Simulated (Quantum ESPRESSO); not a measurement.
# Hg2H2O (I4/mmm) in Quantum ESPRESSO: reference runs

Reference runs on Hg2H2O: the cell as given.

Everything below comes from runs of Quantum ESPRESSO 7.5. Logs are shortened: lines on timing, memory, paths and dates and some standing lists are left out, and cuts for length are marked.

## Step 1: Starting point

The structure is tetragonal, space group I4/mmm (No. 139). Conventional cell: a = 4.004 Å, b = 4.004 Å, c = 9.413 Å, α = 90.00°, β = 90.00°, γ = 90.00°. Hg (site symmetry -4m2) is surrounded by 4 H at 2.32 Å. H (site symmetry 4mm) is surrounded by 4 Hg at 2.32 Å and 1 H at 2.35 Å. Around O (site symmetry 4/mmm) lie 8 H at 3.07 Å and 8 Hg at 3.09 Å.

The cell was built by a generator and needn't be a form met in nature.

## Step 2: Single point, PBE

Input file pw.in:

```
&CONTROL
  calculation = 'scf'
  prefix = 'pwscf'
  outdir = './tmp'
  pseudo_dir = './pseudo'
  tprnfor = .true.
  tstress = .true.
  disk_io = 'nowf'
/
&SYSTEM
  ibrav = 0
  nat = 5
  ntyp = 3
  ecutwfc = 60
  ecutrho = 480
  nbnd = 33
  occupations = 'smearing'
  smearing = 'fd'
  degauss = 0.00367493
/
&ELECTRONS
  conv_thr = 1d-09
  electron_maxstep = 120
  mixing_beta = 0.5
/
ATOMIC_SPECIES
Hg   200.5920 Hg_ONCV_PBE-1.0.oncvpsp.upf
H      1.0080 H.pbe-rrkjus_psl.1.0.0.UPF
O     15.9990 O.pbe-n-kjpaw_psl.0.1.UPF
CELL_PARAMETERS angstrom
  -2.0022363300    2.0022363300    4.7064033300
   2.0022363300   -2.0022363300    4.7064033300
   2.0022363300    2.0022363300   -4.7064033300
ATOMIC_POSITIONS crystal
Hg     0.7500000000    0.2500000000    0.5000000000
Hg     0.2500000000    0.7500000000    0.5000000000
H      0.3750000000    0.3750000000    0.0000000000
H      0.6250000000    0.6250000000    0.0000000000
O      0.0000000000    0.0000000000    0.0000000000
K_POINTS automatic
9 9 9 0 0 0
```

Potentials or basis: SSSP 1.3 efficiency PBE.

The run is started by

```sh
> OMP_NUM_THREADS=1 pw.x -in pw.in > pw.out
```

pw.out:

```text
This program is part of the open-source Quantum ESPRESSO suite
     for quantum simulation of materials; please cite
         "P. Giannozzi et al., J. Phys.:Condens. Matter 21 395502 (2009);
         "P. Giannozzi et al., J. Phys.:Condens. Matter 29 465901 (2017);
         "P. Giannozzi et al., J. Chem. Phys. 152 154105 (2020);
     in publications or presentations arising from this work. More details at

     file O.pbe-n-kjpaw_psl.0.1.UPF: wavefunction(s)  2P renormalized
     Message from routine setup:
     using ibrav=0 with symmetry is DISCOURAGED, use correct ibrav instead

     G-vector sticks info
     --------------------
     sticks:   dense  smooth     PW     G-vecs:    dense   smooth      PW
     Sum        3635    1825    551                90259    32067    5345

     Using Slab Decomposition

     bravais-lattice index     =            0
     lattice parameter (alat)  =      10.3794  a.u.
     unit-cell volume          =     509.3032 (a.u.)^3
     number of atoms/cell      =            5
     number of atomic types    =            3
     number of electrons       =        48.00
     number of Kohn-Sham states=           33
     kinetic-energy cutoff     =      60.0000  Ry
     charge density cutoff     =     480.0000  Ry
     scf convergence threshold =      1.0E-09
     mixing beta               =       0.5000
     number of iterations used =            8  plain     mixing
     Exchange-correlation= SLA  PW   PBX  PBC
                           (   1   4   3   4   0   0   0)

     celldm(1)=  10.379420  celldm(2)=   0.000000  celldm(3)=   0.000000
     celldm(4)=   0.000000  celldm(5)=   0.000000  celldm(6)=   0.000000

     crystal axes: (cart. coord. in units of alat)
               a(1) = (  -0.364537   0.364537   0.856870 )
               a(2) = (   0.364537  -0.364537   0.856870 )
               a(3) = (   0.364537   0.364537  -0.856870 )

     reciprocal axes: (cart. coord. in units 2 pi/alat)
               b(1) = ( -0.000000  1.371604  0.583519 )
               b(2) = (  1.371604 -0.000000  0.583519 )
               b(3) = (  1.371604  1.371604  0.000000 )

     PseudoPot. # 1 for Hg read from file:
     Hg_ONCV_PBE-1.0.oncvpsp.upf
     Pseudo is Norm-conserving, Zval = 20.0
     Generated using ONCVPSP code by D. R. Hamann
     Using radial grid of 1262 points,  8 beta functions with:
                l(1) =   0
                l(2) =   0
                l(3) =   1
                l(4) =   1
                l(5) =   2
                l(6) =   2
                l(7) =   3
                l(8) =   3

     PseudoPot. # 2 for H  read from file:
     H.pbe-rrkjus_psl.1.0.0.UPF
     Pseudo is Ultrasoft, Zval =  1.0
     Generated using "atomic" code by A. Dal Corso  v.5.1
     Using radial grid of  929 points,  2 beta functions with:
                l(1) =   0
                l(2) =   0
     Q(r) pseudized with 0 coefficients

     PseudoPot. # 3 for O  read from file:
     O.pbe-n-kjpaw_psl.0.1.UPF
     Pseudo is Projector augmented-wave + core cor, Zval =  6.0
     Generated using "atomic" code by A. Dal Corso  v.5.0.99 svn rev. 10869
     Shape of augmentation charge: BESSEL
     Using radial grid of 1095 points,  4 beta functions with:
                l(1) =   0
                l(2) =   0
                l(3) =   1
                l(4) =   1
     Q(r) pseudized with 0 coefficients

     atomic species   valence    mass     pseudopotential
     Hg               20.00   200.59200     Hg( 1.00)
     H                 1.00     1.00800     H ( 1.00)
     O                 6.00    15.99900     O ( 1.00)

     16 Sym. Ops., with inversion, found

   Cartesian axes

     site n.     atom                  positions (alat units)
         1        Hg     tau(   1) = (   0.0000000   0.3645366   0.4284350  )
         2        Hg     tau(   2) = (   0.3645366   0.0000000   0.4284350  )
         3        H      tau(   3) = (   0.0000000   0.0000000   0.6426525  )
         4        H      tau(   4) = (  -0.0000000  -0.0000000   1.0710875  )
         5        O      tau(   5) = (   0.0000000   0.0000000   0.0000000  )

     number of k points=    75  Fermi-Dirac smearing, width (Ry)=  0.0037
                       cart. coord. in units 2pi/alat
        k(    1) = (   0.0000000   0.0000000   0.0000000), wk =   0.0027435
        k(    2) = (   0.1524005   0.1524005   0.0000000), wk =   0.0109739
        k(    3) = (   0.3048010   0.3048010   0.0000000), wk =   0.0109739
        k(    4) = (   0.4572015   0.4572015   0.0000000), wk =   0.0109739
        k(    5) = (   0.6096020   0.6096020   0.0000000), wk =   0.0109739
        k(    6) = (   0.1524005  -0.0000000   0.0648355), wk =   0.0219479
[... 67 lines left out ...]
        k(   74) = (  -0.0000000  -0.0000000   0.5186836), wk =   0.0054870
        k(   75) = (   0.0000000   1.2192040  -0.0000000), wk =   0.0109739

     Dense  grid:    90259 G-vectors     FFT dimensions: (  75,  75,  75)

     Smooth grid:    32067 G-vectors     FFT dimensions: (  54,  54,  54)

     Initial potential from superposition of free atoms

     starting charge      47.9998, renormalised to      48.0000
     Starting wfcs are   26 randomized atomic wfcs +    7 random wfcs

     Self-consistent Calculation

     iteration #  1     ecut=    60.00 Ry     beta= 0.50
     Davidson diagonalization with overlap
     ethr =  1.00E-02,  avg # of iterations =  5.8

     total energy              =    -662.87009874 Ry
     estimated scf accuracy    <       1.84350789 Ry

     iteration #  2     ecut=    60.00 Ry     beta= 0.50
     Davidson diagonalization with overlap
     ethr =  3.84E-03,  avg # of iterations =  2.2
[... 78 lines left out ...]
     total energy              =    -663.78722249 Ry
     estimated scf accuracy    <          1.9E-09 Ry

     iteration # 14     ecut=    60.00 Ry     beta= 0.50
     Davidson diagonalization with overlap
     ethr =  3.94E-12,  avg # of iterations =  2.5

     End of self-consistent calculation

          k = 0.0000 0.0000 0.0000 (  4045 PWs)   bands (ev):

  -106.6637-106.6569 -55.0778 -55.0778 -54.9869 -54.9869 -54.8752 -54.8592
    -6.7890  -0.7845  -0.2548  -0.1374   1.2898   1.2898   2.0714   2.3925
     2.3925   2.5240   2.6988   3.5021   5.8584   8.1866   8.1866   8.6778
     9.9460  11.6776  11.6776  12.4424  16.4350  16.6101  17.2911  19.6503
    19.6503

          k = 0.1524 0.1524 0.0000 (  3991 PWs)   bands (ev):
[... 329 lines left out ...]
  -106.6623-106.6583 -55.0814 -55.0373 -55.0283 -54.9838 -54.8719 -54.8625
    -6.7239  -0.2378   0.2946   0.7100   1.1885   1.6623   1.7756   1.8505
     2.2924   2.4350   2.4389   2.5902   5.7142   7.2137   7.8507   8.4069
     9.3168  10.7125  11.0114  16.0336  16.3835  16.6938  18.6610  19.4560
    20.7161

          k =-0.0000 0.6096-0.1297 (  3990 PWs)   bands (ev):

  -106.6609-106.6597 -55.0411 -55.0404 -55.0253 -55.0246 -54.8686 -54.8658
    -6.7234   0.5752   0.6913   0.9823   1.5100   1.5646   1.6604   1.7298
     1.8552   1.9420   1.9676   2.9747   4.0509   7.2692   8.1135   8.1698
     9.2951   9.9811  14.9811  15.3748  15.9652  16.6255  17.0652  19.1426
    21.0862

          k = 0.1524 0.7620-0.1297 (  4005 PWs)   bands (ev):

  -106.6608-106.6597 -55.0583 -55.0435 -55.0223 -55.0074 -54.8685 -54.8658
    -6.7145   0.5140   0.6345   1.0496   1.3010   1.4739   1.5638   1.8917
     1.9435   2.0800   2.1162   3.1590   3.9199   7.3874   7.9536   8.2992
     8.9462  10.2722  13.5862  15.1107  15.9742  16.9294  17.9541  19.6488
    20.9343
[... 35 lines left out ...]
  -106.6611-106.6594 -55.0844 -55.0618 -55.0042 -54.9813 -54.8692 -54.8651
    -6.6987   0.0203   0.7207   0.8518   0.8778   1.3911   1.9798   2.0043
     2.1945   2.3906   2.4835   3.0858   5.2840   6.7108   7.7923   8.2015
     9.2657   9.7699  11.2002  15.0770  15.1132  15.4208  20.0030  20.9031
    22.2214

          k =-0.0000 0.3048-0.0000 (  4001 PWs)   bands (ev):

  -106.6629-106.6577 -55.0675 -55.0672 -54.9979 -54.9976 -54.8733 -54.8611
    -6.7631  -0.3167   0.0458   0.1515   1.2761   1.4111   2.0686   2.2221
     2.2622   2.3962   2.4946   2.8307   6.3979   7.1050   8.0144   8.1929
     9.8073   9.8091  12.8201  15.3372  15.5344  17.2726  17.8472  18.7282
    20.5432

          k = 0.1524 0.4572-0.0000 (  3980 PWs)   bands (ev):

  -106.6619-106.6587 -55.0699 -55.0383 -55.0274 -54.9955 -54.8709 -54.8634
    -6.7359   0.0487   0.4390   0.7077   1.2912   1.6455   1.7017   1.8253
     2.0954   2.2632   2.4486   2.5962   5.5507   7.1832   7.8275   8.1758
     9.4942   9.5208  13.2770  15.0503  16.0187  16.6172  18.8811  19.4334
    20.1754
[... 67 lines left out ...]
  -106.6627-106.6578 -55.0770 -55.0536 -55.0118 -54.9881 -54.8730 -54.8614
    -6.7307  -0.3268   0.0861   0.3284   1.2346   1.5900   1.9142   2.2190
     2.2842   2.3638   2.4685   2.7300   5.4781   7.4460   8.0002   8.4104
     9.2182  11.1785  11.6636  15.6705  16.7638  17.4283  18.0124  19.4756
    20.5692

          k =-0.0000 0.7620-0.0648 (  4000 PWs)   bands (ev):

  -106.6609-106.6597 -55.0411 -55.0404 -55.0253 -55.0246 -54.8686 -54.8658
    -6.7178   0.5892   0.6946   0.9864   1.5161   1.5597   1.6868   1.7614
     1.8392   1.9162   1.9351   3.1352   3.7114   7.5885   8.0900   8.1352
     8.7519  10.5559  14.8085  15.2971  16.2721  16.9004  17.0294  19.1706
    20.9453

          k = 0.1524 0.9144-0.0648 (  4004 PWs)   bands (ev):

  -106.6619-106.6587 -55.0699 -55.0383 -55.0274 -54.9955 -54.8710 -54.8634
    -6.7182   0.0778   0.3801   0.7670   1.2891   1.6893   1.7502   1.8157
     2.0818   2.2467   2.3743   2.6793   4.7783   7.4347   8.0331   8.4077
     8.6560  10.9078  12.5000  15.7922  16.3078  17.4313  17.7331  20.1061
    20.7139
[... 59 lines left out ...]
  -106.6633-106.6573 -55.0788 -55.0663 -54.9987 -54.9861 -54.8743 -54.8601
    -6.7375  -0.6137  -0.1308   0.0338   1.2761   1.4634   2.1468   2.2237
     2.3811   2.3997   2.5802   3.1329   5.5438   7.6205   8.0455   8.2095
    10.1829  11.2737  11.6127  14.9830  15.6088  18.0582  19.0599  19.5908
    20.8071

          k =-0.0000 0.9144-0.0000 (  4007 PWs)   bands (ev):

  -106.6620-106.6586 -55.0557 -55.0552 -55.0103 -55.0097 -54.8712 -54.8632
    -6.7213   0.2222   0.3134   0.5080   1.3863   1.5948   1.8618   2.0718
     2.0914   2.1640   2.2027   2.6740   4.5986   7.8678   8.0628   8.0665
     8.4762  11.0986  14.0919  14.4421  16.8801  17.3453  18.3726  19.3868
    20.1010

          k = 0.1524 1.0668-0.0000 (  4000 PWs)   bands (ev):

  -106.6627-106.6578 -55.0770 -55.0536 -55.0118 -54.9881 -54.8730 -54.8614
    -6.7272  -0.3254   0.0800   0.3278   1.2405   1.5962   1.9180   2.2144
     2.2883   2.3624   2.4729   2.7246   5.3730   7.4466   8.1263   8.3682
     9.1478  11.3927  11.5621  15.6044  17.1062  17.2605  18.3198  19.3442
    20.4727
[... 11 lines left out ...]
  -106.6635-106.6571 -55.0751 -55.0751 -54.9898 -54.9897 -54.8748 -54.8597
    -6.7400  -0.7202  -0.2080  -0.0628   1.3411   1.3741   2.1854   2.2984
     2.3446   2.4288   2.6387   3.3112   5.5243   7.8461   7.8825   8.1032
    10.2974  11.7461  12.3343  13.4314  15.4012  18.6509  19.1734  20.6271
    20.6385

     the Fermi energy is     8.4407 ev

!    total energy              =    -663.78722249 Ry
     estimated scf accuracy    <          2.7E-10 Ry
     smearing contrib. (-TS)   =      -0.00180587 Ry
     internal energy E=F+TS    =    -663.78541662 Ry

     The total energy is F=E-TS. E is the sum of the following terms:
     one-electron contribution =    -418.93445163 Ry
     hartree contribution      =     213.58299740 Ry
     xc contribution           =     -63.26296372 Ry
     ewald contribution        =    -385.62642982 Ry
     one-center paw contrib.   =      -9.54456885 Ry

     convergence has been achieved in  14 iterations

     Forces acting on atoms (cartesian axes, Ry/au):

     atom    1 type  1   force =     0.00000000    0.00000000    0.00000000
     atom    2 type  1   force =    -0.00000000    0.00000000   -0.00000000
     atom    3 type  2   force =     0.00000000    0.00000000   -0.02791140
     atom    4 type  2   force =    -0.00000000   -0.00000000    0.02791140
     atom    5 type  3   force =     0.00000000    0.00000000    0.00000000

     Total force =     0.039473     Total SCF correction =     0.000001

     Computing stress (Cartesian axis) and pressure

          total   stress  (Ry/bohr**3)                   (kbar)     P=      -57.13
   0.00002227  -0.00000000   0.00000000            3.28       -0.00        0.00
  -0.00000000   0.00002227  -0.00000000           -0.00        3.28       -0.00
   0.00000000  -0.00000000  -0.00120964            0.00       -0.00     -177.94

=------------------------------------------------------------------------------=
   JOB DONE.
=------------------------------------------------------------------------------=
```

Run time: 2.2 min. Hardware: 1 thread of AMD EPYC 9R45 (Zen 5), shared host; peak memory 0.36 GiB.

Results:

```
Free energy            : -9031.2852 eV
Pressure               : -5.7 GPa
Largest force          : 0.718 eV/Å
Band gap on the k mesh : none (metal or under the smearing width)
```

Forces in eV/Å, atoms in the order of the input:
```
Hg   0.000  0.000  0.000
Hg   0.000  0.000  0.000
H    0.000  0.000 -0.718
H    0.000  0.000  0.718
O    0.000  0.000  0.000
```

Stress tensor (GPa, compression positive):
```
  0.33   0.00   0.00
  0.00   0.33   0.00
  0.00   0.00 -17.79
```

Spin-orbit coupling is left out, which matters for the levels of Hg.
